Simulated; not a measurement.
## Relaxing TaC in the zincblende type

First guess:

```xyz
2
Lattice="0.0000 2.3834 2.3834 2.3834 0.0000 2.3834 2.3834 2.3834 0.0000" Properties=species:S:1:pos:R:3 pbc="T T T"
Ta    0.0000    0.0000    0.0000
C     1.1917    1.1917    1.1917
```

These are results of an electronic-structure code, DFT, PBE, PAW with the program's default frozen-core files, scalar-relativistic, not measurements.

Cell and atoms relax within the symmetry of the start on a 12×12×12 k mesh with 0.03 eV Fermi–Dirac smearing.

The start is built from a prototype, known or not as a phase of this compound; the cutoff is 420 eV.

Spin polarisation is left out, and whether a magnetic state lies lower isn't shown here.

Spin–orbit coupling is left out, though it moves levels of the heavy atoms by tenths of an eV or more.

(1) What is the pressure of the first guess?

(2) What does it relax to?

(3) How much energy does the relaxation release?

## Answers

(1) 9.53 GPa.

(2) a = 4.829 Å, b = 4.829 Å, c = 4.829 Å, α = 90.00°, β = 90.00°, γ = 90.00° (conventional cell), 14.08 Å³ per atom:
Space group F-43m (No. 216). a = 4.829 Å, b = 4.829 Å, c = 4.829 Å, α = 90.00°, β = 90.00°, γ = 90.00°
```
atom  site  symmetry       x       y       z
  Ta    4a      -43m  0.0000  0.0000  0.0000
   C    4d      -43m  0.2500  0.2500  0.7500
```

(3) 16 meV/atom.

Time and hardware: the run behind this (2 atoms in its input) took 17 s of wall time on one thread (processor not recorded). The program was a development build.
